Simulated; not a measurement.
Computed with an electronic-structure code, DFT PBE, scalar-relativistic, plane waves, PAW. All cells share a 420 eV cutoff and Γ-centred k meshes spaced about 0.3 Å⁻¹ or finer (0.25 for metals, 2π included). No spin polarisation.

All energies are static (0 K, no zero-point motion).

Two forms of Sn2C3 were relaxed alike.

1.

```cif
data_structure
_symmetry_space_group_name_H-M 'Pnnm'
_symmetry_Int_Tables_number 58
_cell_length_a 5.4295
_cell_length_b 9.1635
_cell_length_c 3.6176
_cell_angle_alpha 90.000
_cell_angle_beta 90.000
_cell_angle_gamma 90.000
_cell_volume 179.99
loop_
_atom_site_label
_atom_site_type_symbol
_atom_site_symmetry_multiplicity
_atom_site_Wyckoff_symbol
_atom_site_fract_x
_atom_site_fract_y
_atom_site_fract_z
_atom_site_occupancy
Sn1 Sn 4 g 0.88029 0.35045 0.00000 1
C1 C 2 a 0.50000 0.50000 0.50000 1
C2 C 4 g 0.61552 0.37148 0.50000 1
```

2.

```cif
data_structure
_symmetry_space_group_name_H-M 'P-3m1'
_symmetry_Int_Tables_number 164
_cell_length_a 4.2401
_cell_length_b 4.2401
_cell_length_c 14.4031
_cell_angle_alpha 90.000
_cell_angle_beta 90.000
_cell_angle_gamma 120.000
_cell_volume 224.25
loop_
_atom_site_label
_atom_site_type_symbol
_atom_site_symmetry_multiplicity
_atom_site_Wyckoff_symbol
_atom_site_fract_x
_atom_site_fract_y
_atom_site_fract_z
_atom_site_occupancy
Sn1 Sn 2 c 0.00000 0.00000 0.69867 1
Sn2 Sn 2 d 0.66667 0.33333 0.56819 1
C1 C 6 g 0.66667 0.00000 0.00000 1
```

Question: Which form is favoured at zero pressure, and by what margin per atom?

Answer: Cell 2 is lower, by 0.73 eV/atom. Cell 1 has space group Pnnm (No. 58), 18.0 Å³/atom and no gap on its mesh; cell 2 has space group P-3m1 (No. 164), 22.4 Å³/atom and no gap. Counting C atoms around Sn (those within 1.25 times the shortest such distance or 1.15 times the sum of covalent radii; a plus sign parts nearer from farther groups; the shortest distance is added where it is long for a bond; a slash parts the counts of unlike sites), cell 1 has Sn 3 and cell 2 has Sn 6+6 from 4.6 Å/24 from 6.4 Å. Cell 1 holds C–C units of three or more atoms (shortest 1.33 Å); cell 2 holds C–C nets (shortest 1.41 Å). Even the lower one lies +0.15 eV/atom against the reference forms of the elements (uncorrected), so neither is stable at this level. Both come from trial cells of a structure search.

Weakly bound directions are ill-defined at this level, which has no dispersion term (P-3m1), and this can change margins and order among such cells. With atoms moved at random, cell 2 came back. Cell 1 had no clear such test and can be a saddle point.

Run times: of two of the runs behind this (PBE cell relaxation; inputs of 10 atoms), the shorter took 8.8 min of wall time and the longer 18 min, on one thread of Intel Xeon at 2.5 GHz (Skylake/Cascade Lake). Launch command: `dft run input.yaml --threads 1 --pin off --max-ram 2560MiB --backend cpu --events-out ev --progress --plain --runs-dir out`. The hosts were shared with other jobs. The program was a development build.
